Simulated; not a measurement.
## Polymorphs of Sm4P

Method: DFT PBE, scalar-relativistic, plane waves, PAW, and for the lanthanide a 4f-in-core norm-conserving potential. All cells share a 690 eV cutoff and Γ-centred k meshes spaced at most about 0.3 Å⁻¹ (about 0.25 or finer for metals, 2π included). No spin polarisation.

Energies over the elements count from the elements' standard structures at the same level, with no fitted energy shifts. The references include black phosphorus.

All energies are static (0 K, no zero-point motion). Only the structures computed here compete, so a lower one can exist. The reference form of P is held partly by dispersion forces, which this level lacks.

Invented guesses were relaxed alike, and ends that match in structure were merged. ΔE counts from the first row. Coordination counts Sm atoms around P (those within 1.25 times the shortest such distance or 1.15 times the sum of covalent radii, 1.27 where that leaves under three). The ends were matched against large subsets of the Crystallography Open Database and the Materials Project, so a missing match doesn't prove that a structure is unreported.

| # | reached from | type and space group | atoms | Å³/atom | coordination | ΔE (meV/atom) | gap on mesh (eV) | in databases |
| --- | --- | --- | --- | --- | --- | --- | --- | --- |
| 1 | Ni4Mo type (I4/m) | I4/m (No. 87) | 5 | 29.5 | P 8 | 0 | 0.00 | no match |
| 2 | random cell | I4/mmm (No. 139) | 5 | 30.2 | P 8 | 62 | 0.00 | no match |
| 3 | random cell | I4/mmm (No. 139) | 5 | 35.4 | P 4 | 413 | 0.00 | no match |
| 4 | random cell | P6/mmm (No. 191) | 5 | 49.7 | P 2 | 1034 | 0.00 | no match |

The lowest: Space group I4/m (No. 87), tetragonal, a = 8.970 Å, c = 3.670 Å. Sm is surrounded by 2 P at 3.01 Å, 2 Sm at 3.37 Å and 8 Sm at 3.67–3.71 Å; P has 8 Sm at 3.01 Å. Its energy over the elements is −0.42 eV/atom. It lies below the elements, which doesn't yet make it stable against other compounds or structures. An observed structure of this formula, if there is one, may be missing.

```cif
data_structure
_symmetry_space_group_name_H-M 'I4/m'
_symmetry_Int_Tables_number 87
_cell_length_a 8.9704
_cell_length_b 8.9704
_cell_length_c 3.6699
_cell_angle_alpha 90.000
_cell_angle_beta 90.000
_cell_angle_gamma 90.000
_cell_volume 295.31
loop_
_atom_site_label
_atom_site_type_symbol
_atom_site_symmetry_multiplicity
_atom_site_Wyckoff_symbol
_atom_site_fract_x
_atom_site_fract_y
_atom_site_fract_z
_atom_site_occupancy
Sm1 Sm 8 h 0.24390 0.42950 0.00000 1
P1 P 2 a 0.00000 0.00000 0.00000 1
```

The second: Space group I4/mmm (No. 139), tetragonal, a = 9.140 Å, c = 3.612 Å. Around Sm lie 2 P at 2.95 Å, 2 Sm at 3.29 Å and 6 Sm at 3.61–3.65 Å; P is surrounded by 8 Sm at 2.95 Å and 2 P at 3.61 Å. Counting Sm atoms around P, the first and the second both have P 8. Cells relaxed within their symmetry can be saddle points. Some structure types and database cells were kept out of the candidates from the start, so a known form may be missing.

The lanthanide is trivalent by construction, without f bands, f moments or other valences. The reference runs of the other elements, and any phases without the lanthanide, used 420 eV, which shifts energies against them by under 10 meV/atom. The lanthanide's reference is the lowest of its hcp, dhcp and fcc cells.
